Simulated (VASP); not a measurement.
A run of VASP 6.6.1:

INCAR

```
SYSTEM = As
ALGO     = Fast           ! electronic algorithm
DIPOL    = 0.5 0.5 0.500
EDIFF    = 1E-8           ! SCF threshold, eV
ENCUT    = 520            ! plane-wave cutoff, eV
GGA      = PE             ! functional
IDIPOL   = 3            
ISIF     = 2              ! what is computed and relaxed
ISMEAR   = -1             ! smearing method
LASPH    = .TRUE.         ! aspherical terms in the spheres
LCHARG   = .FALSE.        ! write CHGCAR
LDIPOL   = .TRUE.       
LEFG     = .TRUE.       
LREAL    = .FALSE.        ! projectors in reciprocal space
LWAVE    = .FALSE.        ! write WAVECAR
NBANDS   = 12             ! bands
NELM     = 100            ! most SCF steps
PREC     = Accurate       ! precision mode
SIGMA    = 0.02           ! smearing width, eV
```

KPOINTS

```
k-points
0
G
  9 9 1
  0 0 0
```

POSCAR

```
As
1.0
    4.3820582403      0.0000000000      0.0000000000
   -2.1910291202      3.7949737569      0.0000000000
    0.0000000000      0.0000000000     16.0000000000
As
2
Direct
    0.3333333333      0.6666666667      0.5000000000
    0.6666666667      0.3333333333      0.5000000000
```

Potentials or basis: VASP PAW PBE potentials, release 64 (As).

Command:

```console
$ cat potpaw_PBE.64/As/POTCAR > POTCAR
$ mpirun -np 1 vasp_std > vasp.out
```

Hardware: 1 thread of Intel(R) Xeon(R) Platinum 8259CL CPU @ 2.50GHz (Skylake/Cascade Lake), on a shared host.

Estimate the wall time of this run.

Run time: 110 s on 1 thread of Intel(R) Xeon(R) Platinum 8259CL CPU @ 2.50GHz (Skylake/Cascade Lake), on a shared host, peak memory 0.38 GiB. Counts: scf iterations 21, k points 12.
